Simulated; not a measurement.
# TiO2 monolayer (1T): from the cell to its phonons

Aim: the vibrations of TiO2 monolayer (1T), their spectra, and whether the structure is stable.

Program: an electronic-structure code. Level of theory: DFT PBE, scalar-relativistic, plane waves, PAW. Results are calculated unless marked as measured.

## Step 1: Starting point

The cell holds 3 atoms: 1 Ti and 2 O. Cell: a = 3.020 Å, b = 3.020 Å, c = 20.000 Å, α = 90.0°, β = 90.0°, γ = 120.0°. Vacuum lies along c.

## Step 2: Rough relaxation

A rough relaxation comes first, because large forces or stress need no tight tolerances yet.

The program solves this slab on a cell height of its own, 28.3 Å, in place of the one typed.

Input file input.yaml:

```yaml
crystal:
  lattice:
    - [3.02, 0.0, 0.0]
    - [-1.51, 2.6154, 0.0]
    - [0.0, 0.0, 20.0]
  atoms:
    - { symbol: Ti, position: [0.0, 0.0, 0.5] }
    - { symbol: O, position: [0.333333, 0.666667, 0.55635] }
    - { symbol: O, position: [0.666667, 0.333333, 0.44365] }
  periodic: [true, true, false]
kpoints:
  mp_grid: { grid: [9, 9, 1] }
hamiltonian:
  xc: pbe
scf:
  occupations: { method: gaussian, width: 0.1 }
output:
  forces: true
  stress: true
  eigenvalues: true
relax:
  adjacent_minimum: "off"
  f_tol: 0.05
  max_steps: 80
  cell: { stress_2d_tol: 0.02 }
```

On the command line:

```bash
> dft run input.yaml --threads 8 --pin off --max-ram 14336MiB --backend cpu --events-out ev --progress --plain --runs-dir out
```

Numbers of over 12 decimals in the logs are rounded to 6 here.

Output:

```text
[...]
F+E_penalty+E_count = -3638.31833785 eV   max|allowed force component| = 4.948e-5 eV/Å   (the final SCF, on the basis selected at the relaxed cell)
  cell:  # Å, volume = 219.0951 Å³
    - [2.989485, 0.0, 0]
    - [-1.494743, 2.588970, 0]
    - [0, 0, 28.308]
  atoms:
    - { symbol: Ti, position: [0, 0, 0.353257] }
    - { symbol: O, position: [0.333333, 0.666667, 0.387339] }
    - { symbol: O, position: [0.666667, 0.333333, 0.319175] }
[key lines of the parts left out:]
SCF converged after 6 iterations
Free energy (F): -3638.318338 eV
Fermi energy:    -6.953372 eV
P = ½ c Tr σ = -0.0045 N/m
```

Wall time 4.4 s (8 threads of Arm Neoverse V2, shared host); peak memory 0.57 GiB; 27 s of CPU time.

The steps of the relaxation:

| step | energy less that of the first step (eV) | largest force component (eV/Å) | volume (Å³) |
| --- | --- | --- | --- |
| 1 | 0.0000 | 2.8992 | 223.59 |
| 2 | -0.4719 | 0.0002 | 230.76 |
| 3 | -0.5406 | 0.0651 | 221.13 |
| 4 | -0.5440 | 0.0141 | 219.11 |
| 5 | -0.5439 | 0.0014 | 219.25 |
| 6* | -0.5413 | 0.0012 | 219.25 |
| 7 | -0.5414 | 0.0000 | 219.10 |
| 8* | -0.5413 | 0.0000 | 219.10 |

Relaxation steps marked * repeat the geometry before them on a plane-wave basis chosen anew for their cell, so energy and pressure can jump there.

The run keeps the 12 symmetry operations that it works with, so distortions that break them were not tested.

| cell as run | before | after | change |
| --- | --- | --- | --- |
| a (Å) | 3.020 | 2.989 | -1.0 % |
| b (Å) | 3.020 | 2.989 | -1.0 % |

The atoms that moved most (Å, along periodic axes as changes of fractional coordinates times the final cell, across vacuum about the mean position):

| atom | dx | dy | dz | length |
| --- | --- | --- | --- | --- |
| O3 | 0.000 | 0.000 | 0.162 | 0.162 |
| O2 | 0.000 | 0.000 | -0.162 | 0.162 |

Final coordinates:

```xyz
3
Lattice="2.9895 0.0000 0.0000 -1.4947 2.5890 0.0000 0.0000 0.0000 28.3080" Properties=species:S:1:pos:R:3
Ti    0.0000    0.0000   10.0000
O     0.0000    1.7260   10.9648
O     1.4947    0.8630    9.0352
```

This step gave:

```yaml
gap_on_the_k_mesh: 2.753 eV
direct_gap_on_mesh: 2.891 eV
area_per_atom: 2.58 Å²
```

The relaxation ends with a largest force component of 4.9e-5 eV/Å.

## Step 3: Relaxation

Harmonic phonons are second derivatives at a point where the forces vanish, and they are wanted at zero stress, so atoms and cell are relaxed first.

Input file input.yaml:

```yaml
crystal:
  lattice:
    - [2.989485287, 0.0, 0.0]
    - [-1.4947426435, 2.5889702028, 0.0]
    - [0.0, 0.0, 28.308]
  atoms:
    - { symbol: Ti, position: [0.0, 0.0, 0.3532570298] }
    - { symbol: O, position: [0.3333333333, 0.6666666667, 0.3873390908] }
    - { symbol: O, position: [0.6666666667, 0.3333333333, 0.3191749689] }
  periodic: [true, true, false]
kpoints:
  mp_grid: { grid: [9, 9, 1] }
hamiltonian:
  xc: pbe
scf:
  occupations: { method: gaussian, width: 0.02 }
output:
  forces: true
  stress: true
  eigenvalues: true
  write_density: true
  write_potential: true
  elf: true
  volumetric_format: npy
relax:
  adjacent_minimum: "off"
  f_tol: 0.005
  max_steps: 80
  cell: { stress_2d_tol: 0.02 }
```

Output:

```text
[...]
Crystal: 3 atoms, lattice volume = 219.095 Å³
Basis set: ecut = 420 eV, 4187 PW (Γ), exchange–correlation on 40×40×384 points (8 copies of the dense FFT grid, shifted against one another)
Bands: 16, of which v1, the nominal top of the filled ones, is band 12 counted from 1 (11 counted from 0)
Symmetry: 12 space group operations
[...]
k-points: 12 of 81
[...]
SCF iter   1: F=—  HF=-3638.318336 eV  |F-HF|=—  |Δ(HF+E_count)|=         —  Δρ=2.17e-3  dr2=3.95e-3  ethr=1.77e-3  ⟨swp⟩=10.9  Hψ=1527  notcnv=0
[...]
SCF iter   8: F=-3638.318338 eV  HF=-3638.318338 eV  |F-HF|=4.52e-9  |Δ(HF+E_count)|=   5.29e-8  Δρ=2.27e-6  dr2=7.65e-9  ethr=1.82e-10  ⟨swp⟩=9.8  Hψ=1487  notcnv=0
SCF 1 converged in 8 iterations: F = -3638.318338 eV  dr2 = 7.65e-9
[...]
relax step   1: F+E_penalty+E_count = -3638.31833784 eV  Δ(F+E_penalty+E_count) = +0.000e0 eV  max|allowed force component| = 4.803e-5 eV/Å  Δτ_max = 0.0000 Å  P = -0.004 N/m  Ω = 219.095 Å³  fix = [c, alpha, beta]  reactions: c -0.000 N/m  (8 SCF iters, dr2 threshold 1.00e-7 eV, accepted)
[...]
SCF iter   5: F=-3638.318338 eV  HF=-3638.318338 eV  |F-HF|=3.82e-11  |Δ(HF+E_count)|=  3.68e-11  Δρ=6.50e-8  dr2=2.75e-12  ethr=1.00e-12  ⟨swp⟩=9.8  Hψ=1460  notcnv=0
SCF 2 converged in 5 iterations: F = -3638.318338 eV  dr2 = 2.75e-12
relax step   2: F+E_penalty+E_count = -3638.31833785 eV  Δ(F+E_penalty+E_count) = -4.339e-9 eV  max|allowed force component| = 5.041e-5 eV/Å  Δτ_max = 0.0000 Å  P = -0.004 N/m  Ω = 219.095 Å³  fix = [c, alpha, beta]  reactions: c -0.000 N/m  stress off target by 4.46e-3 N/m on what of the cell is left free  SCF on the basis re-selected at this cell (its energy is not comparable with the rows above)  (5 SCF iters)
basis re-selected at this cell: Δ(F+E_penalty+E_count) = -4.339e-9 eV, ΔP = -0.000 N/m vs the last step (what re-selecting the basis moved, of the pressure what is left beyond the Pulay correction that the steps carried, after the strain that the cell walked since its last selection, with what the two solves' SCF thresholds leave and, on support functions, any second-order correction that the steps lacked; it is no m [...]
WARN: The output density's exchange-correlation potential varies sharply where the density is thin. Do not read a vacuum level from v_tot or v_xc, or from such a field of the output density. On a cell that repeats whose density bears no net charge and no dipole along the vacuum's axis use v_es (v_loc + v_h of the components); under efield.dipole_correction with no amplitude use v_es + v_field, which holds any externa [...]
SCF converged after 5 iterations
Free energy (F): -3638.318338 eV
[...]
Internal energy: -3638.318338 eV  (E = F + TS)
E sigma→0 (E₀):  -3638.318338 eV
Fermi energy:    -6.956497 eV
[...]
--- Forces (eV/Å), atoms counted from 1 ---
  atom   1  Ti     0.00000000     0.00000000     0.00000000
  atom   2  O      0.00000000    -0.00000000     0.00005041
  atom   3  O      0.00000000     0.00000000    -0.00005041
  max |Σ_I F_I| component: 9.25e-18 eV/Å
--- 2D stress c σ (N/m, compression-positive) ---
       -0.004461       0.000000       0.000000
       -0.000000      -0.004461      -0.000000
        0.000000       0.000000       0.000000
  P = ½ c Tr σ = -0.0045 N/m
--- Band table (eV; the first three rows and the last of 12) ---
  k-point 0: bands = [... 8 lower, -11.9081, -8.9349, -8.4710, -8.4710, -5.5804, -5.5804, -3.8742, -1.3976]
  k-point 1: bands = [... 8 lower, -11.7544, -9.0824, -8.7283, -8.6712, -5.4230, -5.3035, -3.9238, -1.7965]
  k-point 2: bands = [... 8 lower, -11.3506, -10.1360, -9.1899, -8.3489, -5.2226, -4.8249, -4.0953, -2.3106]
  k-point 11: bands = [... 8 lower, -11.0599, -9.7208, -9.7208, -9.3595, -5.3715, -4.3058, -4.3058, -2.0045]
--- Relaxed structure (1 steps of the walk, 1 accepted, 1 SCFs on fresh bases) ---
[...]
cell:  # Å, volume = 219.0951 Å³
    - [2.989485, 0.0, 0.0]
    - [-1.494743, 2.588970, 0.0]
    - [0.0, 0.0, 28.308]
  atoms:
    - { symbol: Ti, position: [0.0, 0.0, 0.353257] }
    - { symbol: O, position: [0.333333, 0.666667, 0.387339] }
    - { symbol: O, position: [0.666667, 0.333333, 0.319175] }
```

Wall time 1.3 s (8 threads); peak memory 0.56 GiB.

Little changed from the start: no atom moved by 0.005 Å and no cell edge by 0.1 %.

Valence density in the ac plane at fractional y = 0.000, with atoms of Ti within 0.2 Å of it. It is the smooth field of the valence electrons, not physical close to the nuclei.

Ten steps, logarithmic in the rise over the least value, from '0' (0.00 × 1e0 e/Å³) to '9' (7.84 × 1e0 e/Å³), each cell a mean:
```
000000000000000
000000000000000
000000000000000
000000000000000
000000000000000
000000000000000
000000000000000
000000000000000
000000000000000
000000000000000
000000000000000
000000000000000
000000000000000
000000000000000
544333333333344
999753333335799
332223333332223
000000000000000
000000000000000
000000000000000
000000000000000
000000000000000
000000000000000
000000000000000
```
Columns run along a (3.0 Å), rows up along c (28.3 Å). Atoms in or near the plane, at fractional coordinates: Ti at (0.00, 0.35).

Electrostatic potential energy in the ac plane at fractional y = 0.000, with atoms of Ti within 0.2 Å of it. With pseudopotentials it is smooth inside the atoms' cores, unlike the true potential.

Values in eV, 24 rows by 15 columns, each cell a mean:
```
  0   0   0   0   0   0   0   0   0   0   0   0   0   0   0
  0   0   0   0   0   0   0   0   0   0   0   0   0   0   0
  0   0   0   0   0   0   0   0   0   0   0   0   0   0   0
  0   0   0   0   0   0   0   0   0   0   0   0   0   0   0
  0   0   0   0   0   0   0   0   0   0   0   0   0   0   0
  0   0   0   0   0   0   0   0   0   0   0   0   0   0   0
  0   0   0   0   0   0   0   0   0   0   0   0   0   0   0
  0   0   0   0   0   0   0   0   0   0   0   0   0   0   0
  0   0   0   0   0   0   0   0   0   0   0   0   0   0   0
  0   0   0   0   0   0   0   0   0   0   0   0   0   0   0
  0   0   0   0   0   0   0   0   0   0   0   0   0   0   0
  0   0   0   0   0   0   0   0   0   0   0   0   0   0   0
  0   0   0   0   0   0   0   0   0   0   0   0   0   0   0
 -1  -1  -1  -1   0   0   0   0   0   0   0   0  -1  -1  -1
-14 -14 -13 -10  -8  -6  -4  -4  -4  -5  -5  -7 -10 -13 -14
-25 -25 -25 -25 -23 -14  -9  -7  -7  -9 -14 -23 -25 -25 -25
-11 -11 -10  -8  -6  -4  -4  -3  -3  -3  -4  -6  -8 -10 -11
 -1  -1  -1   0   0   0   0   0   0   0   0   0   0  -1  -1
  0   0   0   0   0   0   0   0   0   0   0   0   0   0   0
  0   0   0   0   0   0   0   0   0   0   0   0   0   0   0
  0   0   0   0   0   0   0   0   0   0   0   0   0   0   0
  0   0   0   0   0   0   0   0   0   0   0   0   0   0   0
  0   0   0   0   0   0   0   0   0   0   0   0   0   0   0
  0   0   0   0   0   0   0   0   0   0   0   0   0   0   0
```
Columns run along a (3.0 Å; values clipped at the 3rd and 97th percentile), rows up along c (28.3 Å). Atoms in or near the plane, at fractional coordinates: Ti at (0.00, 0.35).

ELF in the ac plane at fractional y = 0.000, with atoms of Ti within 0.2 Å of it. It is the smooth field of the valence electrons, not physical close to the nuclei.

Ten even steps from '_' (0.00) to '@' (0.65), each cell a mean:
```
______________________________
______________________________
______________________________
______________________________
______________________________
______________________________
______________________________
______________________________
______________________________
______________________________
______________________________
______________________________
______________________________
________....::::::::....______
::::::::--**@@@@@@@@**--::::::
==**%%%%--..--====--..--%%%%**
........==##@@@@@@@@##==......
__________............________
______________________________
______________________________
______________________________
______________________________
______________________________
______________________________
```
Columns run along a (3.0 Å), rows up along c (28.3 Å). Atoms in or near the plane, at fractional coordinates: Ti at (0.00, 0.35).

## Step 4: Tight relaxation

Phonons need a cell at rest on their own settings, so the relaxation is repeated with tight tolerances on forces and stress, using the mesh and the filling of the phonon run that follows.

input.yaml, the sections that differ from step 3:

```yaml
kpoints:
  mp_grid: { grid: [12, 12, 1] }
scf:
  occupations: { method: fixed }
relax:
  adjacent_minimum: "off"
  f_tol: 0.001
  max_steps: 60
  cell: { stress_2d_tol: 0.002 }
# crystal, hamiltonian, output: as in step 3
```

Output:

```text
[...]
Crystal: 3 atoms, lattice volume = 219.095 Å³
Basis set: ecut = 420 eV, 4187 PW (Γ), exchange–correlation on 40×40×384 points (8 copies of the dense FFT grid, shifted against one another)
Bands: 16, of which v1, the nominal top of the filled ones, is band 12 counted from 1 (11 counted from 0)
Symmetry: 12 space group operations
[...]
k-points: 19 of 144
[...]
k-point 18: bands = [... 8 lower, -11.0600, -9.7211, -9.7211, -9.3598, -5.3714, -4.3059, -4.3059, -2.0043]
--- Relaxed structure (2 steps of the walk, 2 accepted, 1 SCFs on fresh bases) ---
[...]
cell:  # Å, volume = 219.0854 Å³
    - [2.989419, 0.0, 0]
    - [-1.494710, 2.588913, 0]
    - [0, 0, 28.308]
  atoms:
    - { symbol: Ti, position: [0, 0.0, 0.353257] }
    - { symbol: O, position: [0.333333, 0.666667, 0.387341] }
    - { symbol: O, position: [0.666667, 0.333333, 0.319173] }
[key lines of the parts left out:]
SCF converged after 9 iterations
Free energy (F): -3638.318387 eV
Fermi energy:    -8.307677 eV
P = ½ c Tr σ = -0.0014 N/m
```

Run time: 2.3 s. Hardware: 8 threads; peak memory 0.61 GiB.

Little changed from the start: no atom moved by 0.005 Å and no cell edge by 0.1 %.

This step gave:

* gap on the k-mesh: 2.727 eV

ELF in the ac plane at fractional y = 0.333, with atoms of O within 0.2 Å of it. It is the smooth field of the valence electrons, not physical close to the nuclei.

Ten even steps from '0' (0.00) to '9' (0.79), each cell a mean:
```
000000000000000
000000000000000
000000000000000
000000000000000
000000000000000
000000000000000
000000000000000
000000000000000
000000000000000
000000000000000
000000000000000
000000000000000
000000000000000
122221000000000
567765310000013
111111245666542
520025899878998
000000233444332
000000000000000
000000000000000
000000000000000
000000000000000
000000000000000
000000000000000
```
Columns run along a (3.0 Å), rows up along c (28.3 Å). Atoms in or near the plane, at fractional coordinates: O at (0.67, 0.32).

Electrostatic potential energy in the ac plane at fractional y = 0.333, with atoms of O within 0.2 Å of it. With pseudopotentials it is smooth inside the atoms' cores, unlike the true potential.

Values in eV, 24 rows by 15 columns, each cell a mean:
```
  0   0   0   0   0   0   0   0   0   0   0   0   0   0   0
  0   0   0   0   0   0   0   0   0   0   0   0   0   0   0
  0   0   0   0   0   0   0   0   0   0   0   0   0   0   0
  0   0   0   0   0   0   0   0   0   0   0   0   0   0   0
  0   0   0   0   0   0   0   0   0   0   0   0   0   0   0
  0   0   0   0   0   0   0   0   0   0   0   0   0   0   0
  0   0   0   0   0   0   0   0   0   0   0   0   0   0   0
  0   0   0   0   0   0   0   0   0   0   0   0   0   0   0
  0   0   0   0   0   0   0   0   0   0   0   0   0   0   0
  0   0   0   0   0   0   0   0   0   0   0   0   0   0   0
  0   0   0   0   0   0   0   0   0   0   0   0   0   0   0
  0   0   0   0   0   0   0   0   0   0   0   0   0   0   0
  0   0   0   0   0   0   0   0   0   0   0   0   0   0   0
  0   0   0   0   0   0   0   0   0   0   0   0   0   0   0
 -5  -7  -7  -7  -6  -6  -5  -4  -3  -3  -3  -3  -3  -4  -4
-14 -15 -15 -15 -15 -14 -11 -10 -10 -10 -10 -10 -10 -10 -11
 -4  -5  -5  -5  -4  -4  -5 -11 -13 -14 -14 -14 -13 -11  -5
  0   0   0   0   0   0   0   0   0   0   0   0   0   0   0
  0   0   0   0   0   0   0   0   0   0   0   0   0   0   0
  0   0   0   0   0   0   0   0   0   0   0   0   0   0   0
  0   0   0   0   0   0   0   0   0   0   0   0   0   0   0
  0   0   0   0   0   0   0   0   0   0   0   0   0   0   0
  0   0   0   0   0   0   0   0   0   0   0   0   0   0   0
  0   0   0   0   0   0   0   0   0   0   0   0   0   0   0
```
Columns run along a (3.0 Å; values clipped at the 3rd and 97th percentile), rows up along c (28.3 Å). Atoms in or near the plane, at fractional coordinates: O at (0.67, 0.32).

Valence density in the ac plane at fractional y = 0.333, with atoms of O within 0.2 Å of it. It is the smooth field of the valence electrons, not physical close to the nuclei.

Values in e/Å³, 24 rows by 15 columns, each cell a mean:
```
0.0 0.0 0.0 0.0 0.0 0.0 0.0 0.0 0.0 0.0 0.0 0.0 0.0 0.0 0.0
0.0 0.0 0.0 0.0 0.0 0.0 0.0 0.0 0.0 0.0 0.0 0.0 0.0 0.0 0.0
0.0 0.0 0.0 0.0 0.0 0.0 0.0 0.0 0.0 0.0 0.0 0.0 0.0 0.0 0.0
0.0 0.0 0.0 0.0 0.0 0.0 0.0 0.0 0.0 0.0 0.0 0.0 0.0 0.0 0.0
0.0 0.0 0.0 0.0 0.0 0.0 0.0 0.0 0.0 0.0 0.0 0.0 0.0 0.0 0.0
0.0 0.0 0.0 0.0 0.0 0.0 0.0 0.0 0.0 0.0 0.0 0.0 0.0 0.0 0.0
0.0 0.0 0.0 0.0 0.0 0.0 0.0 0.0 0.0 0.0 0.0 0.0 0.0 0.0 0.0
0.0 0.0 0.0 0.0 0.0 0.0 0.0 0.0 0.0 0.0 0.0 0.0 0.0 0.0 0.0
0.0 0.0 0.0 0.0 0.0 0.0 0.0 0.0 0.0 0.0 0.0 0.0 0.0 0.0 0.0
0.0 0.0 0.0 0.0 0.0 0.0 0.0 0.0 0.0 0.0 0.0 0.0 0.0 0.0 0.0
0.0 0.0 0.0 0.0 0.0 0.0 0.0 0.0 0.0 0.0 0.0 0.0 0.0 0.0 0.0
0.0 0.0 0.0 0.0 0.0 0.0 0.0 0.0 0.0 0.0 0.0 0.0 0.0 0.0 0.0
0.0 0.0 0.0 0.0 0.0 0.0 0.0 0.0 0.0 0.0 0.0 0.0 0.0 0.0 0.0
0.0 0.0 0.0 0.0 0.0 0.0 0.0 0.0 0.0 0.0 0.0 0.0 0.0 0.0 0.0
0.3 0.4 0.5 0.5 0.4 0.3 0.2 0.1 0.1 0.1 0.1 0.1 0.1 0.1 0.2
0.4 0.4 0.5 0.5 0.4 0.4 0.4 0.5 0.8 1.2 1.4 1.2 0.8 0.5 0.4
0.2 0.1 0.1 0.1 0.1 0.2 0.5 1.2 2.6 4.2 4.7 4.1 2.6 1.2 0.5
0.0 0.0 0.0 0.0 0.0 0.0 0.0 0.0 0.1 0.1 0.1 0.1 0.1 0.0 0.0
0.0 0.0 0.0 0.0 0.0 0.0 0.0 0.0 0.0 0.0 0.0 0.0 0.0 0.0 0.0
0.0 0.0 0.0 0.0 0.0 0.0 0.0 0.0 0.0 0.0 0.0 0.0 0.0 0.0 0.0
0.0 0.0 0.0 0.0 0.0 0.0 0.0 0.0 0.0 0.0 0.0 0.0 0.0 0.0 0.0
0.0 0.0 0.0 0.0 0.0 0.0 0.0 0.0 0.0 0.0 0.0 0.0 0.0 0.0 0.0
0.0 0.0 0.0 0.0 0.0 0.0 0.0 0.0 0.0 0.0 0.0 0.0 0.0 0.0 0.0
0.0 0.0 0.0 0.0 0.0 0.0 0.0 0.0 0.0 0.0 0.0 0.0 0.0 0.0 0.0
```
Columns run along a (3.0 Å), rows up along c (28.3 Å). Atoms in or near the plane, at fractional coordinates: O at (0.67, 0.32).

The largest force component left is 0.25 meV/Å, within the tolerances set.

(Part 1 of 3 ends here.)

[Logs are printed without paths, hosts, clocks, repeated set-up lines and the standing remarks that a program may print on its own settings, such as how far it seeks lower states.]

[Hosts, paths, dates, database ids (printed as entryN), source tags and the programs' standing remarks are cut or masked in the printed files.]
